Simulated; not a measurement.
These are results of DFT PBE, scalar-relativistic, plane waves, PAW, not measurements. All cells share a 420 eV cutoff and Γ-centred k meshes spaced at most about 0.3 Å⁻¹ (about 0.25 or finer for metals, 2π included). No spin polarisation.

Formation energies are uncorrected and refer to the elements' standard structures at the same level (N₂ as a molecule).

These are static total energies at zero pressure. Only the structures computed here compete, so a lower one can exist.

A search for LiZr4N3 gave 4 distinct relaxed structures. Coordination counts N atoms around Li and Zr (those within 1.25 times the shortest such distance or 1.15 times the sum of covalent radii; a plus sign parts nearer from farther groups; the shortest distance is added where it is long for a bond; a slash parts the counts of unlike sites). Cells relaxed within their symmetry can be saddle points.

Question: What is the best candidate for LiZr4N3?

Answer: The one with space group R-3m (No. 166), reached from: a cell proposed by chemical analogy. It has a = 3.250 Å, c = 38.990 Å, 14.9 Å³/atom, no gap on the mesh. Li has 6 Zr at 3.19 Å and 6 Li at 3.25 Å; Zr on its first site is surrounded by 3 N at 2.26 Å, 9 Zr at 3.17–3.25 Å and 3 Li at 3.19 Å; Zr on its second site has 6 N at 2.27–2.32 Å and 12 Zr at 3.17–3.31 Å; N on a site of symmetry 3m is surrounded by 6 Zr at 2.26–2.27 Å; 1 more site not described. Its energy over the elements is −1.24 eV/atom. Whether it is stable depends on the other phases of the system, which aren't compared here. An observed structure of this formula, if there is one, may be missing.

```cif
data_structure
_symmetry_space_group_name_H-M 'P 1'
_symmetry_Int_Tables_number 1
_cell_length_a 13.1313
_cell_length_b 13.1313
_cell_length_c 13.1313
_cell_angle_alpha 14.218
_cell_angle_beta 14.218
_cell_angle_gamma 14.218
_cell_volume 118.89
loop_
_atom_site_label
_atom_site_type_symbol
_atom_site_fract_x
_atom_site_fract_y
_atom_site_fract_z
_atom_site_occupancy
Li1 Li 0.00000 0.00000 0.00000 1
Zr1 Zr 0.39959 0.39959 0.39959 1
Zr2 Zr 0.13168 0.13168 0.13168 1
Zr3 Zr 0.86832 0.86832 0.86832 1
Zr4 Zr 0.60041 0.60041 0.60041 1
N1 N 0.76537 0.76537 0.76537 1
N2 N 0.50000 0.50000 0.50000 1
N3 N 0.23463 0.23463 0.23463 1
```

Question: How much higher is the P6_3/mmc structure with 15.1 Å³/atom and coordination Li 6+6 from 4.3 Å, Zr 3/6 (reached from: a cell proposed by chemical analogy)?

Answer: 58 meV/atom. It has no gap on its mesh.

Question: How much higher is the P-3m1 structure with 15.0 Å³/atom and coordination Li 2 from 3.9 Å, Zr 3/6 (reached from: CrFe3Sb4 type (P-3m1))?

Answer: 56 meV/atom. It has no gap on its mesh.
